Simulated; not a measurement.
## Levels of theory for Mg3ZnTe4 (ordering on rocksalt)

All numbers come from an electronic-structure code. Non-magnetic throughout. Whether this structure exists isn't addressed.

Structure: Mg3ZnTe4, ordered on the rocksalt lattice (I4/mmm) with 8 atoms a cell, at its r2SCAN minimum. Mg has 6 Te at 2.95 Å; Te has 4 Mg at 2.95 Å and 2 Zn at 2.95 Å; Mg has 6 Te at 2.95–3.03 Å; Te has 1 Zn at 2.87 Å and 5 Mg at 2.95–3.03 Å; Zn has 6 Te at 2.87–2.95 Å.

Space group I4/mmm (No. 139). a = 5.902 Å, b = 5.902 Å, c = 11.798 Å, α = 90.00°, β = 90.00°, γ = 90.00°

| atom | site | symmetry | x | y | z |
| --- | --- | --- | --- | --- | --- |
| Mg | 4d | -4m2 | 0.0000 | 0.5000 | 0.2500 |
| Te | 4c | mmm. | 0.0000 | 0.5000 | 0.0000 |
| Mg | 2a | 4/mmm | 0.0000 | 0.0000 | 0.0000 |
| Te | 4e | 4mm | 0.5000 | 0.5000 | 0.2429 |
| Zn | 2b | 4/mmm | 0.5000 | 0.5000 | 0.0000 |

Gaps on the r2SCAN cell, each the least over its mesh and the special points:

| level | k mesh | gap (eV) | kind | edges | least direct gap (eV) |
| --- | --- | --- | --- | --- | --- |
| PBE | 6×6×6 | none (overlap 0.67) | – | – | – |
| PBE+SOC | 6×6×6 | none (overlap 0.85) | – | – | – |
| r2SCAN | 6×6×6 | none (overlap 0.34) | – | – | – |

All runs use a smearing of 0.02 eV.
Wave cutoffs: 420 eV, 500 eV (r2SCAN).
Points off the special ones are mesh points or PBE's searched band edges, reused at the other levels.

r2SCAN gives no gap: the lowest nominally empty band dips 0.34 eV below the top of the last filled one (its bottom at M, the top at Γ–X (0.50 of the way from Γ)), so the cell is a metal or semimetal at this level. With PBE+SOC the bands overlap by 0.85 eV (counted from 1, band 106 peaks at Γ and band 107 bottoms out at M): no gap.

No level opens a gap, but no hybrid is among them, and semilocal functionals can close a real gap.

Only the levels marked +SOC include spin-orbit coupling.

Run times: 5 timed runs behind this (inputs of 8 atoms) took 13 to 70 s of wall time each (median 22 s), on 2 threads of AMD EPYC 7R13 (Zen 3), plus one NVIDIA H100 GPU for one of the runs. For example: PBE band structure, 20 s on 2 threads; r2SCAN single point, 22 s on 2 threads; PBE relaxation, 45 s on 2 threads; r2SCAN relaxation, 70 s on 2 threads. Launch command of the longest: `dft run input.yaml --threads 2 --pin off --max-ram 29491MiB --backend cpu --events-out ev --progress --plain --runs-dir out`. This isn't a like-for-like benchmark. The hosts were shared, and the program was a development build.
